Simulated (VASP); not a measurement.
Set up this calculation in VASP 6.6.1, as the native input.

- Task: single point
- Functional: PBE
- Potentials or basis: VASP PAW PBE potentials, release 64 (Pd)
- Cutoff: 520 eV
- k mesh: 19 × 19 × 2
- Occupations: methfessel-paxton, width 0.1 eV
- Spin: no spin polarisation
- Dipole correction: no
- Further INCAR settings: ALGO = Normal; EDIFF = 1e-06

The structure of Pd (an interface model) lies in POSCAR:

```
Pd                                      
1.0
    2.7849541900      0.0000000000      0.0000000000
   -1.3924771500      2.4118411400      0.0000000000
    0.0000000000      0.0000000000     41.0184421626
  Pd            
    18
Direct
     1.0000000000000000    0.0000000000000000    0.0000000000000000
     0.3333330000000032    0.6666669999999968    0.0557675996982144
     0.6666669999999968    0.3333330000000032    0.1111802239666699
     1.0000000000000000    0.0000000000000000    0.1666566643243877
     0.3333330000000032    0.6666669999999968    0.2222105320146137
     0.6666669999999968    0.3333330000000032    0.2777894379853838
     1.0000000000000000    0.0000000000000000    0.3333433156756107
     0.3333330000000032    0.6666669999999968    0.3888197560333356
     0.6666669999999968    0.3333330000000032    0.4442323703017902
     0.0000000000000000    1.0000000000000000    0.4999999799999983
     0.6666669999999968    0.3333330000000032    0.5557675796982127
     0.3333330000000032    0.6666669999999968    0.6111801939666675
     1.0000000000000000    0.0000000000000000    0.6666566643243877
     0.6666669999999968    0.3333330000000032    0.7222105320146136
     0.3333330000000032    0.6666669999999968    0.7777894379853839
     1.0000000000000000    0.0000000000000000    0.8333433156756106
     0.6666669999999968    0.3333330000000032    0.8888197560333355
     0.3333330000000032    0.6666669999999968    0.9442323703017832
```

The cell was built by a generator and needn't be a form met in nature.

These files were run (other wordings do the same):

INCAR

```
PREC = Accurate
ENCUT = 520
EDIFF = 1E-6
ISMEAR = 1
SIGMA = 0.1
LREAL = False
LASPH = True
NELM = 80
ALGO = Normal
ISIF = 2
LWAVE = False
LCHARG = False
GGA = PE
KPAR = 4
```

KPOINTS

```
regular mesh
0
Gamma
  19 19 2
```

Potentials or basis: VASP PAW PBE potentials, release 64 (Pd).

Command:

```sh
$ cat potpaw_PBE.64/Pd/POTCAR > POTCAR
$ mpirun -np 4 vasp_std > vasp.out
```

Results of the run:

```json
{
 "Pressure": "-0.1 GPa",
 "Largest force": "0.010 eV/Å",
 "Band gap on the k mesh": "none (metal or under the smearing width)"
}
```

It took 22 min on 4 MPI ranks on Intel(R) Xeon(R) Platinum 8375C CPU @ 2.90GHz (Ice Lake), with other jobs on the host, peak memory 1.5 GiB a rank.
